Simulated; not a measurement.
## SiO$_{2}$ (Cc) at 3 levels of theory

One geometry, relaxed with PBE; plane waves with PAW potentials, scalar-relativistic. No spin polarisation. Gaps are the least over mesh and band path; pressure is positive in compression.

```cif
data_structure
_symmetry_space_group_name_H-M 'P 1'
_symmetry_Int_Tables_number 1
_cell_length_a 5.0721
_cell_length_b 5.0721
_cell_length_c 8.8328
_cell_angle_alpha 106.231
_cell_angle_beta 106.231
_cell_angle_gamma 60.963
_cell_volume 187.93
loop_
_atom_site_label
_atom_site_type_symbol
_atom_site_fract_x
_atom_site_fract_y
_atom_site_fract_z
_atom_site_occupancy
Si1 Si 0.85000 0.40035 0.12535 1
Si2 Si 0.40035 0.85000 0.62535 1
Si3 Si 0.47930 0.02028 0.00015 1
Si4 Si 0.02028 0.47930 0.50015 1
O1 O 0.57463 0.69857 0.05251 1
O2 O 0.25379 0.12960 0.52613 1
O3 O 0.71637 0.15787 0.10887 1
O4 O 0.15787 0.71637 0.60887 1
O5 O 0.12960 0.25379 0.02613 1
O6 O 0.69857 0.57463 0.55251 1
O7 O 0.97073 0.49826 0.31301 1
O8 O 0.49826 0.97073 0.81301 1
```

```json
{"level": "PBE", "cutoff (eV)": "420", "k mesh": "6×6×4", "gap (eV)": "5.56", "pressure (GPa)": "0.0"}
```

Question: What comes out on the same cell with r2SCAN, LDA?

Answer:
```csv
level,cutoff (eV),k mesh,gap (eV),pressure (GPa)
r2SCAN,500,6×6×4,6.19,-4.2
LDA,420,6×6×4,5.35,-5.6
```

The cell was relaxed from a distorted copy of a database structure.

Wall times with 12 atoms in the input, where recorded: PBE cell relaxation, 88 s; PBE single point, 2.8 min; LDA single point, 3.1 min; r2SCAN single point, 4.7 min. They ran on one thread of Intel Xeon Platinum 8488C (Sapphire Rapids). The times give a sense of scale, and aren't a controlled comparison. The hosts were shared with other jobs. The program was a development build.
